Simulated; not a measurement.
**Phonon dispersion of Zn2CdTe3**

These are results of DFT PBE, scalar-relativistic, plane waves, PAW, not measurements. Cutoff 420 eV, 6×6×4 k-points (Γ-centred), fixed occupations. No spin polarisation. Phonons by linear response, acoustic sum rule imposed.

The cell, relaxed at this level:
```xyz
6
Lattice="4.4671 0.0000 0.0000 -2.2335 3.8686 0.0000 0.0000 0.0000 11.0002" Properties=species:S:1:pos:R:3 pbc="T T T"
Zn    0.0000    2.5791    7.2656
Zn    2.2335    1.2895    3.7471
Cd    0.0000    0.0000   10.9605
Te    0.0000    0.0000    8.1129
Te    0.0000    2.5791    4.5881
Te    2.2335    1.2895    1.0765
```

The structure comes from a generated guess, relaxed at this level; another structure or a mixture of phases may lie lower. Spin–orbit coupling is left out, which matters for heavy elements. The q mesh is coarse, so values between its points are rough.

Force constants from linear response on a 2×2×1 q mesh.

Task: Is the structure dynamically stable on the q mesh?

Result: Yes, on this mesh: no mode is imaginary.

Task: Give the frequencies (cm⁻¹) at the zone-boundary points of high symmetry (interpolated where a point lies off the q mesh).

Result:
```tsv
point	q	frequencies
M	0.500 0.000 0.000	30 42 48 52 53 60 105 116 127 140 146 148 149 150 152 155 165 167
K	0.333 0.333 0.000	34 42 46 62 82 82 112 114 114 133 140 141 152 154 156 156 161 164
A	0.000 0.000 0.500	19 19 20 20 40 40 53 56 124 144 144 149 152 152 154 154 178 186
L	0.500 0.000 0.500	30 31 48 50 53 63 115 116 119 142 146 148 149 150 152 155 164 168
H	0.333 0.333 0.500	34 42 46 61 80 80 112 115 116 133 141 141 152 154 156 157 161 162
```

The PBE phonon run behind this took 11 min of wall time on 4 threads of Arm Neoverse V2, with a peak memory of 4.7 GiB. The command was `dft run input.yaml --threads 4 --pin off --max-ram 8192MiB --backend cpu --events-out ev --progress --plain --runs-dir out`. The host was shared with other jobs. The program was a development build.
